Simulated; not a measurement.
Computed with DFT PBE, scalar-relativistic, plane waves, PAW. All cells share a 420 eV cutoff and Γ-centred k meshes spaced at most about 0.3 Å⁻¹ (about 0.25 or finer for metals, 2π included). No spin polarisation in the final relaxations.

Temperature and zero-point effects are left out. All come from trial cells, and lower structures may exist.

Question: Order these relaxed structures of Hf2SnS2 by energy, lowest first, with the energy over the lowest of them.
A.

Space group P4/mmm (No. 123). a = 4.215 Å, b = 4.215 Å, c = 6.297 Å, α = 90.00°, β = 90.00°, γ = 90.00°
```csv
atom,site,symmetry,x,y,z
Hf,2e,mmm.,0.0000,0.5000,0.5000
Sn,1a,4/mmm,0.0000,0.0000,0.0000
S,2h,4mm,0.5000,0.5000,0.2487
```

B.

Space group P-3m1 (No. 164). a = 4.127 Å, b = 4.127 Å, c = 7.430 Å, α = 90.00°, β = 90.00°, γ = 120.00°
```json
{"atom": "Hf", "site": "2d", "symmetry": "3m.", "x": "0.3333", "y": "0.6667", "z": "0.7491"}
{"atom": "Sn", "site": "1a", "symmetry": "-3m.", "x": "0.0000", "y": "0.0000", "z": "0.0000"}
{"atom": "S", "site": "2d", "symmetry": "3m.", "x": "0.3333", "y": "0.6667", "z": "0.3779"}
```

C.

Space group I4/mmm (No. 139). a = 4.158 Å, b = 4.158 Å, c = 12.462 Å, α = 90.00°, β = 90.00°, γ = 90.00°
```
atom  site  symmetry       x       y       z
  Hf    4e       4mm  0.5000  0.5000  0.1309
  Sn    2a     4/mmm  0.0000  0.0000  0.0000
   S    4d      -4m2  0.0000  0.5000  0.2500
```

Answer: B (0 meV/atom), C (111 meV/atom), A (356 meV/atom). Forms: B P-3m1; C I4/mmm; A P4/mmm. Counting S atoms around Hf and Sn (those within 1.25 times the shortest such distance or 1.15 times the sum of covalent radii; the shortest distance is added where it is long for a bond): B has Hf 4, Sn 6 from 3.7 Å; C has Hf 4, Sn 8 from 3.7 Å; A has Hf 4, Sn 8 from 3.4 Å.

These runs have no spin–orbit coupling, which can matter for Hf. Cells relaxed within their symmetry can be saddle points. Some types were kept out of the candidates beforehand, so the set may lack a known form.

Cost: 3 of the runs behind this (PBE cell relaxation; inputs of 5 atoms) took 89 s to 4.3 min of wall time each, on one thread of Arm Neoverse V2. Launch command: `dft run input.yaml --threads 1 --pin off --max-ram 2560MiB --backend cpu --events-out ev --progress --plain --runs-dir out`. The hosts were shared, and the program was a development build.
